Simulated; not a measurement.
**Two states of CdBr2N**

```yaml
crystal:
  lattice:
    - [-4.21865, -0.02236, -0.01389]
    - [-0.00877, -4.40786, 4.39067]
    - [0.03753, 4.38270, 4.36551]
  atoms:
    - { symbol: Cd, position: [0.00865, 0.99768, 0.94731] }
    - { symbol: N, position: [0.02635, 0.25607, 0.77665] }
    - { symbol: Br, position: [0.48636, 0.18693, 0.21502] }
    - { symbol: Br, position: [0.48667, 0.80613, 0.72282] }
```

Level: r2SCAN; 500 eV; 4×3×3 (shifted by 0.5, 0, 0.5 steps) mesh; gaussian occupations (width 0.0186 eV); the program, fixed geometry.

State A: no moments (collinear spin). State B: N2 up (collinear spin).

Which state is lower, and how do they differ?

State B is lower by 643.6 meV an atom at zero smearing.

| state | free energy (meV/atom) | largest moment in a small sphere (μB) | net moment (μB/cell) | gap on mesh (eV) | pressure (GPa) | largest force (eV/Å) |
| --- | --- | --- | --- | --- | --- | --- |
| A | 643.3 | 0.00 | 0.00 | metal | -0.3 | 3.20 |
| B | 0.0 | 1.94 | 3.00 | 1.18 | 0.3 | 4.16 |

Origin: a cell with a point defect, so it need not be a known compound. Caveats: the exchange-correlation potential is rough where the density is thin; an odd or shifted mesh can miss the band edges, so this level's true gap may be smaller; atoms or cell far from equilibrium; the input typed no starting moments; an odd electron count with no moments left, so an order that this cell can't hold may lie lower; the k mesh is coarse if the cell is a metal.

Timing: of two timed runs behind this (inputs of 4 atoms), the shorter took 72 s of wall time and the longer 1.8 min, on one thread (processor not recorded). The program was a development build.
